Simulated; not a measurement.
An input:

```yaml
crystal:
  lattice:
    - [2.578904565, 0.0, 0.0]
    - [-1.2894522825, 2.2333968672, 0.0]
    - [0.0, 0.0, 4.2955302952]
  atoms:
    - { symbol: C, position: [0.3333333333, 0.6666666667, 0.0628291463] }
    - { symbol: C, position: [0.6666666667, 0.3333333333, 0.5628291463] }
    - { symbol: C, position: [0.3333333333, 0.6666666667, 0.4371708537] }
    - { symbol: C, position: [0.6666666667, 0.3333333333, 0.9371708537] }
hamiltonian:
  xc: lda
  pseudopotentials:
    kind: paw
    paw:
      C: "pseudopotentials/C.paw"
basis:
  ecutwfc: 420
  fft_grid_basis: typed
kpoints:
  mp_grid: { grid: [13, 13, 7], shift: [0, 0, 0] }
magnetization:
  spin_polarized: false
scf:
  occupations: { method: fermi_dirac, width: 0.05 }
  lower_state_search: "off"
output:
  stress: true
```

and its output:

```
Warning: the record states the generating functional pbe (its physics header spells it `PBE`), which answers neither for hamiltonian.xc's functional nor for the lda family's — results may be inconsistent (PPs are generated against a specific XC)
Engine: dft, aarch64-unknown-linux-gnu
Pseudopotentials: kind: paw
Pseudopotential: C, paw, valence charge 4, recommended cutoff 420 eV (normal) 
Functional definition: SPW92
  exchange = slater_x
  correlation = pw_c
Crystal: 4 atoms, lattice volume = 24.741 Å³
Basis set: ecut = 420 eV, 501 PW (Γ)
Bands: 12, of which v1, the nominal top of the filled ones, is band 8 counted from 1 (7 counted from 0)
Symmetry: 24 space group operations
Space group: P63/mmc (ITA 194), of the structure as read, at distance tolerance 2.9e-5 Å
k-points: 84 of 1183
Non-local potential: C, projectors of the file, l = 0: 2, l = 1: 2, l = 2: 1
PAW form: soft (Blöchl's): semilocal exchange-correlation on the pseudo side does not see the compensation charge
PAW frozen core: C, regenerated for the run's functional, and the local potential with it (the file was generated under x = pbe(κ = 0.804, μ = 0.2195149727645171), c = pbe(β = 0.06672455060314922))
PAW one-centre angular grid: C, 110 points (default); XC on 64 Gauss nodes
Initial density: superposition of atomic densities (neutral atoms: chi_scale 0, normalization atom), corrected by the library's trained network
Initial wavefunctions: pseudopotential atomic-orbital guess
Functional: x = slater, c = lda
SCF iter   1: F=—  HF=-971.482803 eV  |F-HF|=—  |Δ(HF+E_count)|=         —  Δρ=6.74e-3  dr2=4.40e-3  ethr=1.77e-3  ⟨swp⟩=5.2  Hψ=5647  notcnv=0
SCF iter   2: F=—  HF=-971.481327 eV  |F-HF|=—  |Δ(HF+E_count)|=   1.48e-3  Δρ=3.17e-3  dr2=9.11e-4  ethr=2.75e-5  ⟨swp⟩=1.2  Hψ=1718  notcnv=0
SCF iter   3: F=—  HF=-971.481025 eV  |F-HF|=—  |Δ(HF+E_count)|=   3.02e-4  Δρ=1.11e-4  dr2=1.58e-6  ethr=5.69e-6  ⟨swp⟩=1.0  Hψ=1008  notcnv=0
SCF iter   4: F=—  HF=-971.481026 eV  |F-HF|=—  |Δ(HF+E_count)|=   7.83e-7  Δρ=2.21e-5  dr2=4.19e-8  ethr=9.86e-9  ⟨swp⟩=2.0  Hψ=1673  notcnv=0
iter 5 did not close the SCF: its close was put off for the readings that it lacked (scf_convergence_deferred on its scf_iter line)
SCF iter   5: F=-971.481026 eV  HF=-971.481026 eV  |F-HF|=4.99e-11  |Δ(HF+E_count)|=   2.12e-9  Δρ=4.60e-6  dr2=1.36e-9  ethr=2.62e-10  ⟨swp⟩=2.7  Hψ=1689  notcnv=0
SCF iter   6: F=-971.481026 eV  HF=-971.481026 eV  |F-HF|=2.10e-11  |Δ(HF+E_count)|=  9.38e-11  Δρ=3.92e-7  dr2=3.21e-11  ethr=8.51e-12  ⟨swp⟩=1.1  Hψ=2923  notcnv=0
SCF 1 converged in 6 iterations: F = -971.481026 eV  dr2 = 3.21e-11
SCF converged after 6 iterations
Free energy (F): -971.481026 eV
Harris-Foulkes:  -971.481026 eV  (|F-HF|=2.10e-11)
Internal energy: -971.481026 eV  (E = F + TS)
E sigma→0 (E₀):  -971.481026 eV
Fermi energy:    13.524320 eV
--- Per-component energies (eV) ---
  E_band       = 50.563971
  E_kinetic    = 357.393131
  E_local      = -262.904113  (includes V_loc(G=0)·N_el)
  E_nonlocal   = 108.761640
  E_hartree    = 56.369680
  E_xc         = -190.275441
  E_vxc        = -236.673252  (∫ρ·V_xc dr)
  E_paw        = -365.866905  (= ΣΔE_a)
  E_vpaw       = -28.752778  (= ΣTr[D̂ρ^β])
  E_aug_tail   = 0.000049  (compensation charges beyond the density's cutoff)
  E_ewald      = -675.210397
  E_core_change = 0.251330  (= ΣΔE_core)
  E_smearing   = -0.000000  (= −TS)
  E_closure    = -0.000000  (closes the sum)
  Σ components = -971.481026   (vs F -971.481026, Δ=0.00e0)
--- Stress (GPa, compression-positive) ---
      -42.794166       0.000000       0.000000
       -0.000000     -42.794166       0.000000
        0.000000       0.000000     -43.518159
  P = ⅓ Tr σ = -43.0355 GPa (-430.355 kbar)
```

The run behind this (4 atoms in its input) took 0.67 s of wall time on 2 threads (processor not recorded). The program was a development build.
